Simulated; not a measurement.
## Al started on a Si site next to H started midway between two neighbours in β-Si3N4, 43 atoms, charge −1 (first site at 0.232, 0.406, 0.417 in fractions of the cell)

All numbers come from an electronic-structure code (PAW, plane waves, no spin–orbit coupling) at the single k point (¼, ¼, ¼) without its symmetry partners. The atoms were relaxed with PBEsol in a fixed cell; other functionals are single points on those atoms unless said otherwise. The valence top and gap of the host come from its small cell on a dense mesh, with the band extrema sought between the mesh points, lined up by the mean potential, PBEsol gap 4.19 eV, HSE06 gap 5.76 eV. The charge correction uses an assumed dielectric constant of 8.

Relaxed structure:

```
Si Al N H
1.0
     7.62472    0.00000    0.00000
    -3.81236    6.60320    0.00000
     0.00000    0.00000    8.73130
Si Al N H
17 1 24 1
Direct
  0.17800 0.76942 0.08564
  0.18068 0.77638 0.42149
  0.17640 0.76603 0.75324
  0.23305 0.40396 0.09084
  0.23443 0.40230 0.75537
  0.59537 0.82591 0.08557
  0.59583 0.82928 0.42034
  0.59188 0.82291 0.75352
  0.83239 0.23096 0.25454
  0.82788 0.23051 0.58728
  0.82699 0.23059 0.91840
  0.77019 0.59462 0.25343
  0.76908 0.59375 0.58680
  0.76977 0.59383 0.91997
  0.41643 0.17684 0.25144
  0.41127 0.17718 0.58986
  0.40891 0.17459 0.92034
  0.23887 0.40609 0.41901
  0.33577 0.66666 0.07967
  0.34014 0.68170 0.42419
  0.33263 0.66272 0.75509
  0.67696 0.33650 0.25201
  0.67193 0.33508 0.58887
  0.66970 0.33420 0.92004
  0.34040 0.02886 0.08568
  0.33637 0.03802 0.42072
  0.33725 0.02746 0.75502
  0.96952 0.29030 0.08338
  0.96152 0.28266 0.42277
  0.97249 0.30014 0.75398
  0.70435 0.67273 0.08610
  0.70201 0.67179 0.42011
  0.70243 0.67112 0.75406
  0.67063 0.96905 0.25113
  0.67036 0.96869 0.58981
  0.66993 0.96858 0.91853
  0.03395 0.70916 0.25332
  0.03158 0.70450 0.58678
  0.03136 0.70087 0.92003
  0.31796 0.33152 0.24376
  0.31003 0.33000 0.59757
  0.30086 0.32750 0.92220
  0.14708 0.51053 0.25649
```

Chemical potentials μ are those of reference phases of the elements at zero temperature by the same functional (the usual solids, diamond for C, grey Sn, and the molecules H2, N2, O2, F2, Cl2, Br2 and S8).

| functional | E(defect) − E(host) − Σ nμ + q·E_VBM (eV) | monopole (eV) | alignment (eV) | formation energy at E_F = VBM (eV) | moment (μB) | wall time, shared host |
| --- | --- | --- | --- | --- | --- | --- |
| PBEsol | 4.33 | 0.33 | 0.05 | 4.71 | 1.0 | 63 s on NVIDIA H100 (relaxation) |

Problem. Estimate the formation energy and moment that HSE06 gives on these atoms.

Solution. 5.72 eV at E_F = VBM (5.33 eV before the monopole term 0.33 eV and the alignment 0.06 eV), moment 1.0 μB.

HSE06 one-electron levels near the gap (the ten most localised at most), from the host's valence top, not corrected for the charge's images:

```
level (eV)  spin  filling  atoms sharing it  element of the atom with most weight
     -0.29  down     1.00               6.8                                     N
      0.76    up     1.00               6.5                                     H
      3.61  down     0.00               4.4                                     H
```

All elements are taken at their own reference at once; growth conditions shift these energies, within the limits that competing phases set.

One k point and a cell of this size can leave errors of several tenths of an eV in such numbers.
